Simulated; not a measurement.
All numbers below come from DFT PBE, scalar-relativistic, plane waves, PAW. Settings: cutoff 420 eV, Γ-centred meshes spaced at most about 0.3 Å⁻¹, and about 0.25 Å⁻¹ or finer for metals (2π included), Gaussian smearing. Spin is collinear in cells that carry moments; the others ran without spin or lost their moments.

Each guess is relaxed in cell and atoms at zero pressure, on a coarse mesh first where it starts far from rest and then on a converged one. The steps can't lower the symmetry of the start, but it can rise. Energies are static (0 K, no zero-point motion).

Two unrelaxed guesses for TeWS₄:

A.

```cif
data_structure
_symmetry_space_group_name_H-M 'F-43m'
_symmetry_Int_Tables_number 216
_cell_length_a 8.0746
_cell_length_b 8.0746
_cell_length_c 8.0746
_cell_angle_alpha 90.000
_cell_angle_beta 90.000
_cell_angle_gamma 90.000
_cell_volume 526.45
loop_
_atom_site_label
_atom_site_type_symbol
_atom_site_symmetry_multiplicity
_atom_site_Wyckoff_symbol
_atom_site_fract_x
_atom_site_fract_y
_atom_site_fract_z
_atom_site_occupancy
Te1 Te 4 c 0.25000 0.25000 0.25000 1
W1 W 4 a 0.00000 0.00000 0.00000 1
S1 S 16 e 0.62514 0.12514 0.12514 1
```

B.

```cif
data_structure
_symmetry_space_group_name_H-M 'P4/mmm'
_symmetry_Int_Tables_number 123
_cell_length_a 4.1857
_cell_length_b 4.1857
_cell_length_c 7.0326
_cell_angle_alpha 90.000
_cell_angle_beta 90.000
_cell_angle_gamma 90.000
_cell_volume 123.21
loop_
_atom_site_label
_atom_site_type_symbol
_atom_site_symmetry_multiplicity
_atom_site_Wyckoff_symbol
_atom_site_fract_x
_atom_site_fract_y
_atom_site_fract_z
_atom_site_occupancy
Te1 Te 1 d 0.50000 0.50000 0.50000 1
W1 W 1 a 0.00000 0.00000 0.00000 1
S1 S 2 g 0.00000 0.00000 0.60174 1
S2 S 2 h 0.50000 0.50000 0.10178 1
```

Problem. Do they relax into the same structure? If not, which is lower?

Solution. No. B ends lower, by 1.12 eV/atom. A: F-43m at 21.9 Å³/atom → F-43m at 17.2 Å³/atom; B: P4/mmm at 20.5 Å³/atom → P4/mmm at 21.9 Å³/atom. Counting S atoms around Te and W (those within 1.25 times the shortest such distance or 1.15 times the sum of covalent radii, 1.27 where that leaves under three; the shortest distance is added where it exceeds 1.18 times the sum of covalent radii), the end of A has Te 12 from 3.1 Å, W 12 and the end of B has Te 8, W 8. End of A. Conventional cell: a = 7.452 Å. Around Te lie 12 S at 3.10 Å and 4 W at 3.23 Å; S is surrounded by 3 S at 2.55 Å, 3 S at 2.72 Å, 3 W at 3.08 Å and 3 Te at 3.10 Å; around W lie 12 S at 3.08 Å and 4 Te at 3.23 Å. End of B. Conventional cell: a = 3.057 Å, c = 14.038 Å. Te has 8 S at 2.83 Å and 4 Te at 3.06 Å; W has 8 S at 2.59 Å and 4 W at 3.06 Å; around S on its first site lie 4 Te at 2.83 Å and 4 S at 3.06 Å; 1 more site not described.

Ends held by symmetry can be saddle points. Neither end is the lowest form computed: that has space group Cmmm (No. 65) and lies 247 meV/atom below the better end. Even the lowest of the cells shown lies +0.26 eV/atom against the elements. No dispersion correction is applied, so the spacing and binding between layers, chains or molecules are poorly described (P4/mmm), and this can change margins and order among such cells. These runs have no spin–orbit coupling, which can matter for Te and W. The magnetic state reached may not be the lowest. Some types were kept out of the candidates beforehand, so the set may lack a known form.
